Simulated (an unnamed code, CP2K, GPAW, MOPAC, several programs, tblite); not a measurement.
**Many methods on one cell: NaTlS₂ (ordering on wurtzite)**

NaTlS₂ as one 4-atom ordering (P3m1) on the wurtzite lattice, relaxed with r2SCAN in the unnamed code, was computed with several methods. Space group P3m1 (No. 156), trigonal; a = 4.231 Å, c = 7.336 Å in the conventional setting, 28.43 Å³ an atom. Na has 4 S at 2.63–2.85 Å; Tl has 4 S at 2.39–2.69 Å; S has 3 Tl at 2.69 Å and 1 Na at 2.85 Å; S has 1 Tl at 2.39 Å and 3 Na at 2.63 Å. Spin-unpolarised throughout. Whether this structure exists isn't addressed.

Space group P3m1 (No. 156). a = 4.231 Å, b = 4.231 Å, c = 7.336 Å, α = 90.00°, β = 90.00°, γ = 120.00°

| atom | site | symmetry | x | y | z |
| --- | --- | --- | --- | --- | --- |
| Na | 1b | 3m. | 0.3333 | 0.6667 | 0.9885 |
| Tl | 1c | 3m. | 0.6667 | 0.3333 | 0.5296 |
| S | 1b | 3m. | 0.3333 | 0.6667 | 0.3763 |
| S | 1c | 3m. | 0.6667 | 0.3333 | 0.8556 |

Gaps and times are for a single point on this cell; volume and bulk modulus come from each method's own relaxation or energy curve at fixed shape, which is too stiff where a cell has free coordinates or axes. Times are rough, from shared hosts (Arm Neoverse V1), and each method has its own mesh and cell size. A double dagger marks a value from a curve with shape and coordinates held. PM7 (MOPAC), GFN1-xTB (tblite), GFN2-xTB (tblite) treat a cluster of cells at its zone centre, which samples few k points: where these miss a band edge, the gap comes out too large for that reason alone. Gaps from k meshes are read at a limited set of points (mesh, symmetry points, PBE's band edges), so each method's own least gap may be somewhat smaller. xTB and the PM methods were fitted mostly to molecules, and can miss a solid's gap by electronvolts. Minimal bases can be far off for gaps. d marks a direct gap, i an indirect one (no mark: not told apart), a dash a value that wasn't computed or didn't pass its checks.

```tsv
method	kind	gap (eV)	own volume (Å³/atom)	bulk modulus (GPa)	atoms computed	processor time
light PBE (260 eV and a coarse mesh)	light plane-wave	0	–	–	4	2.6 s
GFN1-xTB (tblite)	tight binding	0	28.76‡	37‡	72	–
GFN2-xTB (tblite)	tight binding	0	–	–	72	–
PBE/SZV (CP2K)	small basis	0	28.81‡	43‡	4	–
PBE	semilocal	0	29.53	33‡	4	19 s
PBE/DZVP (CP2K)	small basis	0	29.81‡	34‡	4	–
r2SCAN	semilocal	0	28.43	39‡	4	49 s
PBE/single zeta (GPAW)	small basis	0	–	–	4	–
PM7 (MOPAC)	semi-empirical	4.10	–	–	72	–
```

Volumes against r2SCAN's: PBE +3.9 %.

With PBE and r2SCAN the bands overlap or touch, or nearly. Semilocal functionals can close a real gap, so this doesn't show a metal; small gaps of other methods may in turn close between the points read or with spin-orbit coupling, and the solid may be a semimetal.

Spin-orbit coupling is left out; in compounds of Pb, Bi, Tl or Hg it can lower a gap by up to about 1 eV, split its edges or invert the bands.
